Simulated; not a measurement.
Computed with an electronic-structure code, DFT PBE, scalar-relativistic, plane waves, PAW. Settings: cutoff 420 eV, Γ-centred meshes spaced at most about 0.3 Å⁻¹, and about 0.25 Å⁻¹ or finer for metals (2π included), Gaussian smearing. No spin polarisation.

These are static total energies at zero pressure.

Two forms of Te₂I₃ were relaxed alike.

A. Space group P4mm (No. 99), tetragonal, a = 5.083 Å, c = 8.485 Å. Te has 1 I at 2.68 Å, 4 Te at 3.59 Å and 2 I at 3.71 Å; around I on a site of symmetry 2mm lie 1 Te at 2.68 Å, 4 I at 3.59 Å and 2 I at 4.01 Å; I on a site of symmetry 4mm has 4 Te at 3.71 Å and 4 I at 4.01 Å.

B. Space group R-3m (No. 166), trigonal, a = 8.858 Å, c = 9.590 Å. Te has 3 I at 3.00 Å and 1 Te at 3.24 Å; I has 2 Te at 3.00 Å.

Question: Which form is favoured at zero pressure, and by what margin per atom?

Answer: B is lower, by 85 meV/atom. A has space group P4mm (No. 99), 43.8 Å³/atom and no gap on its mesh; B has space group R-3m (No. 166), 43.4 Å³/atom and no gap. Counting I atoms around Te (those within 1.25 times the shortest such distance or 1.15 times the sum of covalent radii), A has Te 1 and B has Te 3. Even the lower one lies +0.06 eV/atom against the reference forms of the elements (uncorrected), so neither is stable at this level. Both come from invented guesses.

No dispersion correction is applied, so the spacing and binding between layers, chains or molecules are poorly described (P4mm), and this can change margins and order among such cells. Spin–orbit coupling, which can matter for I and Te, is left out. In P4mm, R-3m an odd number of electrons in the primitive cell allows no gap without spin; a larger cell or a magnetic state could open one. Cells relaxed within their symmetry can be saddle points.
